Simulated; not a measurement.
A strain series on SnS2 (1T monolayer) with r2SCAN+SOC; the unstrained cell is the r2SCAN minimum. (Calculated; non-magnetic; the phase may be known or hypothetical.)

Input of the unstrained run:
```yaml
crystal:
  lattice:
    - [3.6705793978, 0.0, 0.0]
    - [-1.8352896989, 3.1788150051, 0.0]
    - [0.0, 0.0, 29.6879249488]
  atoms:
    - { symbol: Sn, position: [0.0, 0.0, 0.3031535554] }
    - { symbol: S, position: [0.3333333333, 0.6666666667, 0.3523903289] }
    - { symbol: S, position: [0.6666666667, 0.3333333333, 0.2539167818] }
  periodic: [true, true, false]
kpoints:
  mp_grid: { grid: [12, 12, 1] }
  band_path:
    path:
      - [0.0, 0.0, 0.0]
      - [0.5, 0.0, 0.0]
      - [0.3333333333, 0.3333333333, 0.0]
      - [0.0, 0.148437, 0.0]
      - [0.0, 0.5, 0.0]
    npoints: 1
hamiltonian:
  xc: r2scan
scf:
  occupations: { method: fixed }
  n_extra_bands: 8
magnetization:
  noncollinear: true
  spin_orbit: true
output:
  forces: true
  stress: true
  eigenvalues: true
```

Its main results, and the levels near the gap at the points of the path (eV from the Fermi energy, bands numbered from 0, names kept under strain):
```
Crystal: 3 atoms, lattice volume = 346.401 Å³
Basis set: ecut = 500 eV, 8893 PW (Γ)
Symmetry: 12 space group operations + 12 with time reversal
Magnetic group: BNS 164.86 (UNI 1316)
k-points: 19 of 144
Free energy (F): -7840.899103 eV
Fermi energy:    -7.134712 eV
--- Forces (eV/Å), atoms counted from 1 ---
  atom   1  Sn      0.00000      0.00000      0.00000
  atom   2  S       0.00000      0.00000    -0.00015
  atom   3  S       0.00000      0.00000      0.00015
--- 2D stress c σ (N/m, compression-positive) ---
       -0.016867       0.000000       0.000000
        0.000000      -0.016867       0.000000
        0.000000       0.000000       0.000000
  P = ½ c Tr σ = -0.0169 N/m
```
```tsv
point	band_20	band_21	band_22	band_23	band_24	band_25	band_26	band_27	band_28	band_29	band_30	band_31
Γ	-0.447	-0.447	-0.134	-0.134	-0.091	-0.091	2.944	2.944	4.339	4.339	5.735	5.735
M	-1.979	-1.979	-0.459	-0.459	-0.242	-0.242	1.975	1.975	5.334	5.334	6.921	6.921
K	-3.183	-3.183	-0.600	-0.600	-0.589	-0.589	3.153	3.153	6.743	6.743	6.956	6.956
(0,0.148,0)	-0.896	-0.896	-0.676	-0.676	0.002	0.002	3.414	3.414	5.134	5.134	6.076	6.076
(0,1/2,0)	-1.979	-1.979	-0.459	-0.459	-0.242	-0.242	1.975	1.975	5.334	5.334	6.921	6.921
```

Uniaxial -4.0 % along x, other directions held. The input changes in these blocks:
```yaml
crystal:
  lattice:
    - [3.5237562219, 0.0, 0.0]
    - [-1.7618781109, 3.1788150051, 0.0]
    - [0.0, 0.0, 29.6879249488]
  atoms:
    - { symbol: Sn, position: [0.0, 0.0, 0.3031535554] }
    - { symbol: S, position: [0.332214978, 0.6644299559, 0.353247888] }
    - { symbol: S, position: [0.667785022, 0.3355700441, 0.2530592227] }
  periodic: [true, true, false]
kpoints:
  mp_grid: { grid: [12, 12, 1] }
  band_path:
    path:
      - [0.0, 0.0, 0.0]
      - [0.5, 0.0, 0.0]
      - [0.3333333333, 0.3333333333, 0.0]
      - [0.0, 0.140625, 0.0]
    npoints: 1
```

```
Crystal: 3 atoms, lattice volume = 332.545 Å³
Basis set: ecut = 500 eV, 8513 PW (Γ)
Symmetry: 4 space group operations + 4 with time reversal
Magnetic group: BNS 12.59 (UNI 66)
k-points: 43 of 144
Free energy (F): -7840.848247 eV
Fermi energy:    -6.832537 eV
--- Forces (eV/Å), atoms counted from 1 ---
  atom   1  Sn      0.00000      0.00000      0.00000
  atom   2  S       0.00000      0.00518    -0.00240
  atom   3  S       0.00000    -0.00518      0.00240
--- 2D stress c σ (N/m, compression-positive) ---
        3.686746       0.000000       0.000000
        0.000000       0.782292       0.000000
        0.000000       0.000000       0.000000
  P = ½ c Tr σ = 2.2345 N/m
```
```tsv
point	band_20	band_21	band_22	band_23	band_24	band_25	band_26	band_27	band_28	band_29	band_30	band_31
Γ	-0.474	-0.474	-0.332	-0.332	-0.080	-0.080	3.046	3.046	4.293	4.293	5.716	5.716
M	-2.316	-2.316	-0.800	-0.800	-0.539	-0.539	1.688	1.688	4.995	4.995	6.541	6.541
K	-3.571	-3.571	-0.998	-0.998	-0.908	-0.908	2.918	2.918	6.318	6.318	6.560	6.560
(0,0.141,0)	-1.006	-1.006	-0.959	-0.959	0.004	0.004	3.506	3.506	5.291	5.291	5.721	5.721
```

r2SCAN+SOC: the gap goes from 1.973 to 1.684 eV (-0.289 eV); the edges go from Γ–M (0.30) → M to Γ–M (0.28) → M.

Uniaxial -3.0 % along x, other directions held. The input changes in these blocks:
```yaml
crystal:
  lattice:
    - [3.5604620159, 0.0, 0.0]
    - [-1.7802310079, 3.1788150051, 0.0]
    - [0.0, 0.0, 29.6879249488]
  atoms:
    - { symbol: Sn, position: [0.0, 0.0, 0.3031535554] }
    - { symbol: S, position: [0.3327674445, 0.665534889, 0.3530371058] }
    - { symbol: S, position: [0.6672325555, 0.334465111, 0.253270005] }
  periodic: [true, true, false]
kpoints:
  mp_grid: { grid: [12, 12, 1] }
  band_path:
    path:
      - [0.0, 0.0, 0.0]
      - [0.5, 0.0, 0.0]
      - [0.3333333333, 0.3333333333, 0.0]
      - [0.0, 0.140625, 0.0]
    npoints: 1
output:
  forces: true
  stress: true
  eigenvalues: true
  write_density: true
  write_potential: true
  elf: true
  volumetric_format: npy
```

```
Crystal: 3 atoms, lattice volume = 336.009 Å³
Basis set: ecut = 500 eV, 8629 PW (Γ)
Symmetry: 4 space group operations + 4 with time reversal
Magnetic group: BNS 12.59 (UNI 66)
k-points: 43 of 144
Free energy (F): -7840.871349 eV
Fermi energy:    -6.917095 eV
--- Forces (eV/Å), atoms counted from 1 ---
  atom   1  Sn      0.00000      0.00000      0.00000
  atom   2  S       0.00000      0.00028    -0.00296
  atom   3  S       0.00000    -0.00028      0.00296
--- 2D stress c σ (N/m, compression-positive) ---
        2.654855       0.000000       0.000000
        0.000000       0.577302       0.000000
        0.000000       0.000000       0.000000
  P = ½ c Tr σ = 1.6161 N/m
```
```tsv
point	band_20	band_21	band_22	band_23	band_24	band_25	band_26	band_27	band_28	band_29	band_30	band_31
Γ	-0.477	-0.477	-0.268	-0.268	-0.085	-0.085	3.031	3.031	4.325	4.325	5.719	5.719
M	-2.231	-2.231	-0.706	-0.706	-0.457	-0.457	1.769	1.769	5.091	5.091	6.642	6.642
K	-3.467	-3.467	-0.888	-0.888	-0.824	-0.824	2.987	2.987	6.443	6.443	6.663	6.663
(0,0.141,0)	-0.981	-0.981	-0.915	-0.915	0.004	0.004	3.489	3.489	5.252	5.252	5.798	5.798
```

r2SCAN+SOC: the gap goes from 1.973 to 1.765 eV (-0.208 eV); the edges go from Γ–M (0.30) → M to Γ–M (0.28) → M.

Uniaxial -2.0 % along x, other directions held. The input changes in these blocks:
```yaml
crystal:
  lattice:
    - [3.5971678098, 0.0, 0.0]
    - [-1.7985839049, 3.1788150051, 0.0]
    - [0.0, 0.0, 29.6879249488]
  atoms:
    - { symbol: Sn, position: [0.0, 0.0, 0.3031535554] }
    - { symbol: S, position: [0.3332116499, 0.6664232999, 0.3528187219] }
    - { symbol: S, position: [0.6667883501, 0.3335767001, 0.2534883889] }
  periodic: [true, true, false]
kpoints:
  mp_grid: { grid: [12, 12, 1] }
  band_path:
    path:
      - [0.0, 0.0, 0.0]
      - [0.5, 0.0, 0.0]
      - [0.3333333333, 0.3333333333, 0.0]
      - [0.0, 0.143229, 0.0]
    npoints: 1
output:
  forces: true
  stress: true
  eigenvalues: true
  write_density: true
  write_potential: true
  elf: true
  volumetric_format: npy
```

```
Crystal: 3 atoms, lattice volume = 339.473 Å³
Basis set: ecut = 500 eV, 8721 PW (Γ)
Symmetry: 4 space group operations + 4 with time reversal
Magnetic group: BNS 12.59 (UNI 66)
k-points: 43 of 144
Free energy (F): -7840.887175 eV
Fermi energy:    -6.996223 eV
--- Forces (eV/Å), atoms counted from 1 ---
  atom   1  Sn      0.00000      0.00000      0.00000
  atom   2  S       0.00000    -0.00448    -0.00090
  atom   3  S       0.00000      0.00448      0.00090
--- 2D stress c σ (N/m, compression-positive) ---
        1.698975       0.000000       0.000000
        0.000000       0.378571       0.000000
        0.000000       0.000000       0.000000
  P = ½ c Tr σ = 1.0388 N/m
```
```tsv
point	band_20	band_21	band_22	band_23	band_24	band_25	band_26	band_27	band_28	band_29	band_30	band_31
Γ	-0.474	-0.474	-0.211	-0.211	-0.090	-0.090	3.009	3.009	4.344	4.344	5.726	5.726
M	-2.147	-2.147	-0.617	-0.617	-0.379	-0.379	1.844	1.844	5.180	5.180	6.739	6.739
K	-3.367	-3.367	-0.783	-0.783	-0.743	-0.743	3.050	3.050	6.556	6.556	6.765	6.765
(0,0.143,0)	-0.965	-0.965	-0.848	-0.848	0.003	0.003	3.469	3.469	5.218	5.218	5.894	5.894
```

r2SCAN+SOC: the gap goes from 1.973 to 1.841 eV (-0.132 eV); the edges go from Γ–M (0.30) → M to Γ–M (0.29) → M.

Uniaxial -1.0 % along x, other directions held. The input changes in these blocks:
```yaml
crystal:
  lattice:
    - [3.6338736038, 0.0, 0.0]
    - [-1.8169368019, 3.1788150051, 0.0]
    - [0.0, 0.0, 29.6879249488]
  atoms:
    - { symbol: Sn, position: [0.0, 0.0, 0.3031535554] }
    - { symbol: S, position: [0.3332888484, 0.6665776969, 0.3526110138] }
    - { symbol: S, position: [0.6667111516, 0.3334223031, 0.2536960969] }
  periodic: [true, true, false]
kpoints:
  mp_grid: { grid: [12, 12, 1] }
  band_path:
    path:
      - [0.0, 0.0, 0.0]
      - [0.5, 0.0, 0.0]
      - [0.3333333333, 0.3333333333, 0.0]
      - [0.0, 0.145833, 0.0]
    npoints: 1
output:
  forces: true
  stress: true
  eigenvalues: true
  write_density: true
  write_potential: true
  elf: true
  volumetric_format: npy
```

```
Crystal: 3 atoms, lattice volume = 342.937 Å³
Basis set: ecut = 500 eV, 8785 PW (Γ)
Symmetry: 4 space group operations + 4 with time reversal
Magnetic group: BNS 12.59 (UNI 66)
k-points: 43 of 144
Free energy (F): -7840.896262 eV
Fermi energy:    -7.067743 eV
--- Forces (eV/Å), atoms counted from 1 ---
  atom   1  Sn      0.00000      0.00000      0.00000
  atom   2  S       0.00000    -0.00131    -0.00287
  atom   3  S       0.00000      0.00131      0.00287
--- 2D stress c σ (N/m, compression-positive) ---
        0.802747       0.000000       0.000000
        0.000000       0.175335       0.000000
        0.000000       0.000000       0.000000
  P = ½ c Tr σ = 0.4890 N/m
```
```tsv
point	band_20	band_21	band_22	band_23	band_24	band_25	band_26	band_27	band_28	band_29	band_30	band_31
Γ	-0.463	-0.463	-0.164	-0.164	-0.095	-0.095	2.978	2.978	4.348	4.348	5.734	5.734
M	-2.063	-2.063	-0.536	-0.536	-0.309	-0.309	1.911	1.911	5.260	5.260	6.831	6.831
K	-3.273	-3.273	-0.688	-0.688	-0.666	-0.666	3.103	3.103	6.653	6.653	6.862	6.862
(0,0.146,0)	-0.929	-0.929	-0.767	-0.767	0.003	0.003	3.443	3.443	5.177	5.177	5.989	5.989
```

r2SCAN+SOC: the gap goes from 1.973 to 1.909 eV (-0.064 eV); the edges go from Γ–M (0.30) → M to Γ–M (0.29) → M.

Time and hardware: 5 timed runs behind this (inputs of 3 atoms) took 8 to 24 s of wall time each (median 15 s), on one NVIDIA H100 GPU, with 2 threads of AMD EPYC 7R13 (Zen 3). The hosts were shared with other jobs. The program was a development build.
